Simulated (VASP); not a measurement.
Write the native input for VASP 6.6.1 that does the following.

```
Task                   : single point
Functional             : PBE
Potentials or basis    : VASP PAW PBE potentials, release 64 (Zn, H)
Cutoff                 : 520 eV
k mesh                 : 4 × 4 × 4
Occupations            : gaussian, width 0.02 eV
Spin                   : no spin polarisation
Dipole correction      : no
Further INCAR settings : ALGO = Normal; EDIFF = 1e-07; NBANDS = 18
```

The structure of ZnH6 lies in POSCAR:

```
ZnH6
1.0
    5.7388281565      0.0000000000      0.0000000000
    0.0000000000      5.7388281565      0.0000000000
    0.0000000000      0.0000000000      5.7388281565
Zn H
1 6
Direct
    0.0000000000      0.0000000000      0.0000000000
    0.0653654768      0.5000000000      0.5000000000
    0.5000000000      0.0653654768      0.5000000000
    0.9346345232      0.5000000000      0.5000000000
    0.5000000000      0.9346345232      0.5000000000
    0.5000000000      0.5000000000      0.0653654768
    0.5000000000      0.5000000000      0.9346345232
```

The cell was built by a generator and needn't be a form met in nature.

The cell isn't the ideal one: species swapped into the EuB6 type (Pm-3m, No. 221).

One way to write it, as run:

INCAR

```
SYSTEM = ZnH6
  PREC = Accurate
  ENCUT = 520
  EDIFF = 1E-7
  ISMEAR = 0
  SIGMA = 0.02
  LREAL = .FALSE.
  LASPH = .TRUE.
  NELM = 100
  ALGO = Normal
  ISIF = 2
  LWAVE = .FALSE.
  LCHARG = .TRUE.
  GGA = PE
  LELF = .TRUE.
  LVHAR = .TRUE.
  NBANDS = 18
```

KPOINTS

```
regular mesh
0
G
  4 4 4
  0 0 0
```

Potentials or basis: VASP PAW PBE potentials, release 64 (Zn, H).

The run is started by

```console
$ cat potpaw_PBE.64/Zn/POTCAR potpaw_PBE.64/H/POTCAR > POTCAR
$ mpirun -np 1 vasp_std > vasp.out
```

It gave:

The pressure is 0.0 GPa and the largest force is 0.012 eV/Å. The band gap on the k mesh is 4.14 eV, direct.

Run time: 31 s on 1 thread of Intel(R) Xeon(R) 6975P-C (Granite Rapids) (shared host), peak memory 0.32 GiB.
